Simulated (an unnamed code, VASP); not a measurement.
# LiCl (Fm-3m): VASP beside the unnamed code

One calculation is typed for both programs; each brings its own data sets. How far apart do they land? The cell is taken from a series of runs on this material, whose earlier steps may have relaxed, scaled, displaced or heated it; both programs get it as it stands.

Program: the unnamed code. Level of theory: plane waves, with VASP 6.6.1 beside it; LDA. Results are calculated unless marked as measured.

The structure was built from a prototype and need not be the compound's stable phase.

## 1. Set-up

The structure is cubic, space group Fm-3m (No. 225). The conventional cell has a = 4.964 Å, b = 4.964 Å, c = 4.964 Å, α = 90.00°, β = 90.00°, γ = 90.00°. Li has 6 Cl at 2.48 Å nearest. Nearest to Cl lie 6 Li at 2.48 Å. Farther neighbours and most contacts between anions are not listed.

As a file:

```cif
data_structure
_symmetry_space_group_name_H-M 'Fm-3m'
_symmetry_Int_Tables_number 225
_cell_length_a 4.9645
_cell_length_b 4.9645
_cell_length_c 4.9645
_cell_angle_alpha 90.000
_cell_angle_beta 90.000
_cell_angle_gamma 90.000
_cell_volume 122.36
loop_
_atom_site_label
_atom_site_type_symbol
_atom_site_symmetry_multiplicity
_atom_site_Wyckoff_symbol
_atom_site_fract_x
_atom_site_fract_y
_atom_site_fract_z
_atom_site_occupancy
Li1 Li 4 a 0.00000 0.00000 0.00000 1
Cl1 Cl 4 b 0.50000 0.00000 0.00000 1
```

## 2. VASP: single point, LDA

A single point takes one fixed geometry, so differences don't come from the geometry; what else differs is listed under the comparison.

Lines of VASP's logs that name or quote its potential files are left out.

INCAR reads:

```
SYSTEM = LiCl
  ALGO = Normal
  EDIFF = 1E-6
  ENCUT = 520
  GGA = CA
  ISIF = 2
  ISMEAR = 0
  LASPH = .TRUE.
  LCHARG = .FALSE.
  LREAL = .FALSE.
  LWAVE = .FALSE.
  NBANDS = 30
  NELM = 80
  PREC = Accurate
  SIGMA = 0.01
```

POSCAR reads:

```
LiCl
1.0
    4.9644893596      0.0000000000      0.0000000000
    0.0000000000      4.9644893596      0.0000000000
    0.0000000000      0.0000000000      4.9644893596
Li Cl
4 4
Direct
    0.0000000000      0.0000000000      0.0000000000
    0.0000000000      0.5000000000      0.5000000000
    0.5000000000      0.0000000000      0.5000000000
    0.5000000000      0.5000000000      0.0000000000
    0.0000000000      0.0000000000      0.5000000000
    0.0000000000      0.5000000000      0.0000000000
    0.5000000000      0.0000000000      0.0000000000
    0.5000000000      0.5000000000      0.5000000000
```

KPOINTS reads:

```
k-points
0
G
  4 4 4
  0 0 0
```

Potentials, in the order of the species: Li_sv and Cl (LDA family, release 64).

On the command line:

```
$ mpirun -np 1 vasp_std > vasp.out
```

Numbers of over 12 decimals in the logs are rounded to 6 here.

What it wrote:

```text
[banner, memory and clock lines left out]
POSCAR found type information on POSCAR LiCl
 POSCAR found :  2 types and       8 ions
 LDA part: xc-table for (Slater(with rela. corr.)+CA(PZ))
 , standard interpolation
 POSCAR, INCAR and KPOINTS ok, starting setup
 FFT: planning ... GRIDC
 FFT: planning ... GRID_SOFT
 FFT: planning ... GRID
 WAVECAR not read
 entering main loop
N       E                     dE             d eps       ncg     rms          rms(c)
DAV:   1     0.279564957542E+03    0.27956E+03   -0.17342E+04   600   0.132E+03
DAV:   2    -0.255389686922E+01   -0.28212E+03   -0.27302E+03   742   0.295E+02
DAV:   3    -0.295872153148E+02   -0.27033E+02   -0.26900E+02   910   0.820E+01
DAV:   4    -0.325327991937E+02   -0.29456E+01   -0.29332E+01   974   0.216E+01
DAV:   5    -0.326625945591E+02   -0.12980E+00   -0.12979E+00   888   0.432E+00    0.506E+00
DAV:   6    -0.324125076830E+02    0.25009E+00   -0.47538E-01   770   0.271E+00    0.363E+00
DAV:   7    -0.323858271073E+02    0.26681E-01   -0.21347E-01   990   0.156E+00    0.155E+00
DAV:   8    -0.323854090196E+02    0.41809E-03   -0.22364E-02   784   0.713E-01    0.137E-01
DAV:   9    -0.323853138938E+02    0.95126E-04   -0.14367E-03   838   0.161E-01    0.538E-02
DAV:  10    -0.323853482444E+02   -0.34351E-04   -0.11228E-04   860   0.506E-02    0.907E-03
DAV:  11    -0.323853497118E+02   -0.14674E-05   -0.79487E-06   878   0.144E-02    0.285E-03
DAV:  12    -0.323853496447E+02    0.67091E-07   -0.21313E-07   512   0.310E-03
   1 F= -.32385350E+02 E0= -.32385350E+02  d E =-.590996E-28
```

OUTCAR, selected parts (step 2):

```text
 ion  position               nearest neighbor table
   1  0.000  0.000  0.000-   5 2.48   6 2.48   7 2.48   5 2.48   6 2.48   7 2.48
   2  0.000  0.500  0.500-   5 2.48   6 2.48   8 2.48   6 2.48   5 2.48   8 2.48
   3  0.500  0.000  0.500-   5 2.48   7 2.48   8 2.48   7 2.48   8 2.48   5 2.48
   4  0.500  0.500  0.000-   6 2.48   7 2.48   8 2.48   8 2.48   7 2.48   6 2.48
   5  0.000  0.000  0.500-   1 2.48   2 2.48   3 2.48   1 2.48   2 2.48   3 2.48
   6  0.000  0.500  0.000-   1 2.48   2 2.48   4 2.48   2 2.48   1 2.48   4 2.48
   7  0.500  0.000  0.000-   1 2.48   3 2.48   4 2.48   3 2.48   4 2.48   1 2.48
   8  0.500  0.500  0.500-   2 2.48   3 2.48   4 2.48   4 2.48   3 2.48   2 2.48

   4 primitive cells build up your supercell.

   4 primitive cells build up your supercell.

----------------------------------------------------------------------------------------

  volume of cell :      30.5889

  direct lattice vectors                    reciprocal lattice vectors
     2.482244680 -2.482244680  0.000000000     0.201430586 -0.201430586 -0.201430586
     2.482244680  0.000000000  2.482244680     0.201430586  0.201430586  0.201430586
     0.000000000 -2.482244680  2.482244680    -0.201430586 -0.201430586  0.201430586

 Following reciprocal coordinates:
            Coordinates               Weight
  0.000000  0.000000  0.000000      1.000000
  0.250000  0.000000  0.000000      6.000000
  0.500000  0.000000  0.000000      3.000000
  0.250000  0.250000  0.000000     12.000000
  0.500000  0.250000  0.000000     12.000000
  0.500000  0.500000  0.000000      3.000000
[...]
8     -11.4278      2.00000
      9      -1.7536      2.00000
     10      -1.6391      2.00000
     11      -1.6391      2.00000
     12      -0.8937      2.00000
     13      -0.3186      2.00000
     14      -0.3186      2.00000
     15       0.0337      2.00000
     16       0.2043      2.00000
     17       0.2043      2.00000
     18       0.2382      2.00000
     19       0.7543      2.00000
     20       1.2414      2.00000
     21       8.8641      0.00000
     22       9.1316      0.00000
     23       9.8487      0.00000
     24       9.8487      0.00000
     25      10.1709      0.00000
     26      10.1709      0.00000
     27      11.2585      0.00000
     28      11.5807      0.00000
     29      11.7254      0.00000
     30      11.7254      0.00000

 k-point     5 :       0.5000    0.2500    0.0000
  band No.  band energies     occupation
      1     -41.0899      2.00000
      2     -41.0899      2.00000
      3     -41.0873      2.00000
      4     -41.0873      2.00000
      5     -11.9113      2.00000
      6     -11.9113      2.00000
      7     -11.5000      2.00000
      8     -11.5000      2.00000
      9      -1.3543      2.00000
     10      -1.3543      2.00000
     11      -1.1111      2.00000
     12      -1.1111      2.00000
     13      -0.8500      2.00000
     14      -0.8500      2.00000
     15       0.1805      2.00000
     16       0.1805      2.00000
     17       0.3667      2.00000
     18       0.3667      2.00000
     19       0.8386      2.00000
     20       0.8386      2.00000
     21       9.8845      0.00000
     22       9.8845      0.00000
     23       9.8853      0.00000
     24       9.8853      0.00000
     25      10.7759      0.00000
     26      10.7759      0.00000
     27      10.8448      0.00000
     28      10.8448      0.00000
     29      11.1808      0.00000
     30      11.1811      0.00000

 k-point     6 :       0.5000    0.5000    0.0000
  band No.  band energies     occupation
      1     -41.0885      2.00000
      2     -41.0885      2.00000
      3     -41.0885      2.00000
      4     -41.0885      2.00000
      5     -11.7182      2.00000
      6     -11.7182      2.00000
      7     -11.7182      2.00000
      8     -11.7182      2.00000
      9      -1.2232      2.00000
     10      -1.2232      2.00000
     11      -1.2232      2.00000
     12      -1.2232      2.00000
     13      -0.5237      2.00000
     14      -0.5237      2.00000
     15      -0.5237      2.00000
     16      -0.5237      2.00000
     17       0.9090      2.00000
     18       0.9090      2.00000
     19       0.9090      2.00000
     20       0.9090      2.00000
     21       9.2950      0.00000
     22       9.2950      0.00000
     23       9.2950      0.00000
     24       9.2950      0.00000
     25      11.3025      0.00000
     26      11.3025      0.00000
     27      11.3026      0.00000
     28      11.3028      0.00000
     29      11.4621      0.00000
     30      11.4621      0.00000

 k-point     7 :       0.2500    0.2500    0.2500
  band No.  band energies     occupation
      1     -41.0912      2.00000
      2     -41.0877      2.00000
      3     -41.0877      2.00000
      4     -41.0877      2.00000
      5     -12.1156      2.00000
      6     -11.5635      2.00000
      7     -11.5635      2.00000
      8     -11.5635      2.00000
      9      -1.7154      2.00000
     10      -1.7154      2.00000
     11      -1.7154      2.00000
     12      -0.6101      2.00000
     13      -0.3300      2.00000
     14      -0.3300      2.00000
     15      -0.3300      2.00000
     16       0.3763      2.00000
     17       0.3763      2.00000
     18       0.3763      2.00000
     19       1.0861      2.00000
     20       1.0861      2.00000
     21       8.4996      0.00000
     22       9.2457      0.00000
     23       9.2457      0.00000
     24       9.2457      0.00000
     25      10.8799      0.00000
     26      10.8799      0.00000
     27      10.8799      0.00000
     28      11.7771      0.00000
     29      11.7771      0.00000
     30      12.3672      0.00000

------------------------ aborting loop because EDIFF is reached ----------------------------------------

  FORCE on cell =-STRESS in cart. coord.  units (eV):
  Direction    XX          YY          ZZ          XY          YZ          ZX
  --------------------------------------------------------------------------------------
  augment    10.46536    10.46536    10.46536    -0.00000    -0.00000     0.00000
  -------------------------------------------------------------------------------------
  Total       -0.0603236     -0.0603236     -0.0603236     -0.0000000      0.0000000     -0.0000000
  in kB       -0.7899029     -0.7899029     -0.7899029     -0.0000000      0.0000000     -0.0000000
  external PRESSURE =      -0.7899029 kB  Pullay stress =       0.0000000 kB

 VOLUME and BASIS-vectors are now :
 -----------------------------------------------------------------------------
  energy-cutoff  :      520.00
  volume of cell :      122.36
      direct lattice vectors                 reciprocal lattice vectors
     4.964489360  0.000000000  0.000000000     0.201430586  0.000000000  0.000000000
     0.000000000  4.964489360  0.000000000     0.000000000  0.201430586  0.000000000
     0.000000000  0.000000000  4.964489360     0.000000000  0.000000000  0.201430586

 POSITION                                       TOTAL-FORCE (eV/Angst)
 -----------------------------------------------------------------------------------
      0.00000      0.00000      0.00000         0.000000     -0.000000      0.000000
      0.00000      2.48224      2.48224         0.000000      0.000000      0.000000
      2.48224      0.00000      2.48224         0.000000      0.000000     -0.000000
      2.48224      2.48224      0.00000         0.000000      0.000000     -0.000000
      0.00000      0.00000      2.48224         0.000000     -0.000000     -0.000000
      0.00000      2.48224      0.00000         0.000000      0.000000      0.000000
      2.48224      0.00000      0.00000        -0.000000     -0.000000     -0.000000
      2.48224      2.48224      2.48224         0.000000     -0.000000      0.000000
 -----------------------------------------------------------------------------------
    total drift:                                0.000000      0.000000     -0.000000

  FREE ENERGIE OF THE ION-ELECTRON SYSTEM (eV)
  ---------------------------------------------------
  free  energy   TOTEN  =       -32.3853496447 eV

  energy  without entropy=      -32.3853496447  energy(sigma->0) =      -32.38534964

[... 3 further parts left out ...]
```

The run ends at a pressure of -0.08 GPa.

## 3. The unnamed code: single point, LDA

The unnamed code runs on its default PAW (the set named soft_2) files.

The same cell, functional (in two slightly different forms) and mesh now go to the unnamed code.

input.yaml reads:

```yaml
crystal:
  lattice:
    - [4.9644893596, 0.0, 0.0]
    - [0.0, 4.9644893596, 0.0]
    - [0.0, 0.0, 4.9644893596]
  atoms:
    - { symbol: Li, position: [0.0, 0.0, 0.0] }
    - { symbol: Li, position: [0.0, 0.5, 0.5] }
    - { symbol: Li, position: [0.5, 0.0, 0.5] }
    - { symbol: Li, position: [0.5, 0.5, 0.0] }
    - { symbol: Cl, position: [0.0, 0.0, 0.5] }
    - { symbol: Cl, position: [0.0, 0.5, 0.0] }
    - { symbol: Cl, position: [0.5, 0.0, 0.0] }
    - { symbol: Cl, position: [0.5, 0.5, 0.5] }
basis:
  ecutwfc: 420
  xc_grid: 2
hamiltonian:
  xc: lda
kpoints:
  mp_grid: { grid: [4, 4, 4] }
scf:
  occupations: { method: fixed }
  n_extra_bands: 16
output:
  optics:
    e_range: [0.0, 8.0]
    de: 0.025
    sigma: 0.15
    kdotp_interpolation: "off"
    nscf_kmesh: { grid: [4, 4, 4] }
```

On the command line:

```
$ dft run input.yaml --threads 4 --pin off --max-ram 7536MiB --backend cpu --events-out ev --progress --plain --runs-dir out
```

What it wrote:

```text
scf.n_extra_bands = 16 over 20 filled bands (N_el = 40.0): the run solves 36 bands
Engine: dft, aarch64-unknown-linux-gnu
Pseudopotentials: kind: paw
Pseudopotential: Li, paw, valence charge 3, recommended cutoff 420 eV (normal), Li.paw
Pseudopotential: Cl, paw, valence charge 7, recommended cutoff 420 eV (normal), Cl.paw
Functional definition: SPW92
  exchange = slater_x
  correlation = pw_c
Crystal: 8 atoms, lattice volume = 122.356 Å³
Basis set: ecut = 420 eV, 2373 PW (Γ), exchange–correlation on 72×72×72 points (8 copies of the dense FFT grid, shifted against one another)
Bands: 36, of which v1, the nominal top of the filled ones, is band 20 counted from 1 (19 counted from 0)
Symmetry: 192 space group operations
Space group: Fm-3m (ITA 225), of the structure as read, at distance tolerance 5.0e-5 Å
k-points: 10 of 64
Non-local potential: Li, projectors of the file, l = 0: 3, l = 1: 2, l = 2: 1
Non-local potential: Cl, projectors of the file, l = 0: 2, l = 1: 2, l = 2: 2
PAW form: soft (Blöchl's): semilocal exchange-correlation on the pseudo side does not see the compensation charge
PAW frozen core: Cl, regenerated for the run's functional, and the local potential with it (the file was generated under x = pbe(κ = 0.804, μ = 0.219515), c = pbe(β = 0.066725))
PAW one-centre angular grid: Li, 110 points (default); XC on 64 Gauss nodes
PAW one-centre angular grid: Cl, 110 points (default); XC on 64 Gauss nodes
Initial density: superposition of atomic densities (neutral atoms: chi_scale 0, normalization atom), corrected by the library's trained network
Initial wavefunctions: pseudopotential atomic-orbital guess
Functional: x = slater, c = lda
SCF iter   1: F=—  HF=-4997.937557 eV  |F-HF|=—  |Δ(HF+E_count)|=         —  Δρ=7.25e-3  dr2=4.70e-2  ethr=1.77e-3  ⟨swp⟩=4.7  Hψ=1262  notcnv=0  defer=97
preconditioner: auto → Resta (q_TF=auto, 2.264 Å⁻¹)  ε∞=2.7  [insulator: Δε(μ)=6.422 eV  Ē_g=14.365 eV  n_scr=26 (ndim 8)  ℏωp=19.0 eV  f_vac=0.000  ε∞_Penn≈2.7]
SCF iter   2: F=—  HF=-4997.910984 eV  |F-HF|=—  |Δ(HF+E_count)|=   2.66e-2  Δρ=3.60e-3  dr2=9.87e-3  ethr=1.17e-4  ⟨swp⟩=2.3  Hψ=659  notcnv=0  defer=130
SCF iter   3: F=—  HF=-4997.905643 eV  |F-HF|=—  |Δ(HF+E_count)|=   5.34e-3  Δρ=5.50e-4  dr2=2.89e-4  ethr=2.47e-5  ⟨swp⟩=2.0  Hψ=479  notcnv=0  defer=130
SCF iter   4: F=—  HF=-4997.905608 eV  |F-HF|=—  |Δ(HF+E_count)|=   3.44e-5  Δρ=1.03e-4  dr2=7.26e-6  ethr=7.23e-7  ⟨swp⟩=2.0  Hψ=374  notcnv=0  defer=113
SCF iter   5: F=—  HF=-4997.905605 eV  |F-HF|=—  |Δ(HF+E_count)|=   3.68e-6  Δρ=1.68e-5  dr2=1.49e-7  ethr=1.82e-8  ⟨swp⟩=2.0  Hψ=416  notcnv=0  defer=108
SCF iter   6: F=—  HF=-4997.905605 eV  |F-HF|=—  |Δ(HF+E_count)|=   5.40e-7  Δρ=1.08e-6  dr2=8.61e-10  ethr=3.71e-10  ⟨swp⟩=2.1  Hψ=393  notcnv=0  defer=108
SCF iter   7: F=—  HF=-4997.905605 eV  |F-HF|=—  |Δ(HF+E_count)|=  1.85e-10  Δρ=1.32e-7  dr2=1.58e-11  ethr=2.15e-12  ⟨swp⟩=2.0  Hψ=403  notcnv=0  defer=108
SCF iter   8: F=-4997.905605 eV  HF=-4997.905605 eV  |F-HF|=0.00e0  |Δ(HF+E_count)|=  1.82e-12  Δρ=9.29e-9  dr2=5.85e-14  ethr=1.00e-12  ⟨swp⟩=10.2  Hψ=1681  notcnv=0
SCF 1 converged in 8 iterations: F = -4997.905605 eV  dr2 = 5.85e-14
  greatest PAW one-centre occupation: 1.000 electrons in one spin orbital (limit 2), on the Li atom at site 3 (counted from 0), in its partial waves of l = 0
NSCF: frozen V_eff on 10 k-points
SCF converged after 8 iterations
Free energy (F): -4997.905605 eV
Harris-Foulkes:  -4997.905605 eV  (|F-HF|=0.00e0)
Internal energy: -4997.905605 eV  (E = F + TS)
E sigma→0 (E₀):  -4997.905605 eV
Fermi energy:    2.393749 eV
--- Per-component energies (eV) ---
  E_band       = -383.311687
  E_kinetic    = 737.734652
  E_local      = -1219.078726  (includes V_loc(G=0)·N_el)
  E_nonlocal   = -10.810824
  E_hartree    = 347.213460
  E_xc         = -470.084317
  E_vxc        = -546.371806  (∫ρ·V_xc dr)
  E_paw        = -2575.505961  (= ΣΔE_a)
  E_vpaw       = -39.212361  (= ΣTr[D̂ρ^β])
  E_aug_tail   = 0.000461  (compensation charges beyond the density's cutoff)
  E_ewald      = -1808.136316
  E_core_change = 0.761967  (= ΣΔE_core)
  E_smearing   = -0.000000  (= −TS)
  E_closure    = 0.000000  (closes the sum)
  Σ components = -4997.905605   (vs F -4997.905605, Δ=0.00e0)
--- Band table (eV; the first three rows and the last of 10) ---
  k-point 0: bands = [... 16 lower, 1.0565, 2.3937, 2.3937, 2.3937, 8.9887, 10.1781, 10.1781, 10.1781, ... 12 higher]
  k-point 1: bands = [... 16 lower, 1.2268, 1.8486, 2.1671, 2.1671, 9.7448, 10.4710, 10.5191, 10.6847, ... 12 higher]
  k-point 2: bands = [... 16 lower, 1.6694, 1.6694, 1.6694, 1.6694, 11.2428, 11.2428, 11.5133, 11.5133, ... 12 higher]
  k-point 9: bands = [... 16 lower, 2.0895, 2.0895, 2.0895, 2.0895, 8.8823, 8.8823, 8.8823, 8.8823, ... 12 higher]
```

Elapsed: 2.5 s, on 4 threads of Arm Neoverse V1, shared host; peak memory 0.38 GiB.

The column dr2 measures how far the density is from self-consistency, as an energy; F and HF (Harris–Foulkes) agree once it is small.

## 4. Side by side

Known differences besides the potentials themselves: the two LDA forms differ slightly; fixed occupations in the unnamed code, narrow Gaussian smearing in VASP; the cutoff is 420 eV in the unnamed code and 520 eV in VASP; VASP's log shows a relativistic correction to its local exchange, the unnamed code's none. Total energies have different zeros and are not compared.

Compared:

```tsv
quantity	unnamed code	VASP	difference
gap on the k mesh (eV)	6.489	6.513	-0.025
```

A gap on the mesh is an upper bound, since the band edges may lie between its points.

## 5. Summary of results

| Property | Result |
| --- | --- |
| difference in gap on the k mesh (single point, LDA) | -0.025 eV |

In words: The difference in gap on the k mesh is -0.025 eV (single point, LDA), within the 0.08 eV picked in this series as the mark of a large difference. How closely two codes agree says nothing of how well the functional describes the real material.

[Lines on the potential files, build, host, timing and source positions are cut from VASP's logs without a mark.]

[Logs are printed without paths, hosts, clocks, repeated set-up lines and the standing remarks that a program may print on its own settings, such as how far it seeks lower states.]

[Hosts, paths, dates, database ids (printed as entryN), source tags and the programs' standing remarks are cut or masked in the printed files.]

[VASP runs that did not converge can be left out without a line of their own.]
